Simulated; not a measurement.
Theory: DFT PBE, scalar-relativistic, plane waves, PAW. Cutoff 420 eV, Γ-centred meshes of about 0.25 Å⁻¹ or finer for metals and 0.3 Å⁻¹ for insulators (2π included), Gaussian smearing. No spin polarisation.

All energies are static (0 K, no zero-point motion).

Two forms of Mg2CdS3 were relaxed alike.

A. Space group I4/mmm (No. 139), tetragonal, a = 3.770 Å, c = 16.016 Å. Mg is surrounded by 6 S at 2.60–2.68 Å; around Cd lie 6 S at 2.67–2.72 Å; S on a site of symmetry 4mm is surrounded by 5 Mg at 2.60–2.67 Å and 1 Cd at 2.72 Å; S on a site of symmetry 4/mmm has 4 Cd at 2.67 Å and 2 Mg at 2.68 Å.

B. Space group P-3m1 (No. 164), trigonal, a = 3.764 Å, c = 9.234 Å. Mg is surrounded by 6 S at 2.63–2.64 Å; Cd has 6 S at 2.72 Å; S on a site of symmetry 3m is surrounded by 3 Mg at 2.63 Å and 3 Cd at 2.72 Å; around S on a site of symmetry -3m lie 6 Mg at 2.64 Å.

**Question.** Which placement of the atoms is lower in energy, and by how much?

**Answer.** B is lower, by 6 meV/atom. The two share one framework of sites and differ in which element sits where. A has Mg and Cd ordered on rock salt sites, space group I4/mmm (No. 139), 19.0 Å³/atom and a gap of 1.25 eV on its mesh; B has Mg and Cd ordered on rock salt sites, space group P-3m1 (No. 164), 18.9 Å³/atom and a gap of 1.69 eV. Counting S atoms around Cd and Mg (those within 1.25 times the shortest such distance or 1.15 times the sum of covalent radii), A and B both have Mg 6, Cd 6. Both come from trial cells of a structure search, whose lowest cell (Cmc2_1, 24.0 Å³/atom) lies 57 meV/atom below the lower of the two.

Kohn–Sham gaps at this level usually fall short of measured ones. With atoms moved at random, B came back. A had no clear such test and can be a saddle point.

Cost: 3 of the runs behind this (PBE cell relaxation; inputs of 6 to 12 atoms) needed 24 to 70 s of wall time each, on one thread of Intel Xeon 6975P-C (Granite Rapids). Launch command: `dft run input.yaml --threads 1 --pin off --max-ram 2560MiB --backend cpu --events-out ev --progress --plain --runs-dir out`. The hosts were shared with other jobs. The program was a development build.
